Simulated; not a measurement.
## What DFT gives for CrN

```
Cr N
1.0
     0.00000    2.08604    2.08604
     2.08604    0.00000    2.08604
     2.08604    2.08604    0.00000
Cr N
1 1
Cartesian
  0.0000 0.0000 0.0000
  2.0860 2.0860 2.0860
```

The numbers come from plane-wave PAW DFT: PBE, collinear spin, 420 eV, 10×10×10 Γ-centred k points, fermi-dirac occupations (width 0.0859 eV). Nothing was relaxed.

Magnetic state (reached from a saved solution, and it need not be the lowest): Cr1 up.

- Electronic structure: It is a metal, with about 2 states/eV a cell as the mean within 0.25 eV of the Fermi level, mostly Cr d (74 %) and N p (22 %).
- Moments: Cr1 +2.46 μB of spin moment in Bader basins; net size 2.54 μB a cell.
- Contacts: Cr–N at 2.09 Å: least valence density 0.53 e/Å³ and ELF 0.15 there. These are pseudo-fields; inside the PAW spheres they differ from the all-electron ones.
- Stress: The pressure is -3.6 GPa (compression positive), so with the atoms held at these fractions the cell would first shrink.

Origin: a known structure type with other elements, at an estimated volume, so it need not be a known compound. Caveats: semilocal functionals often miss the gap of such magnets.

Run time: the run behind this (2 atoms in its input) took 12 s of wall time on one thread (processor not recorded). The program was a development build.
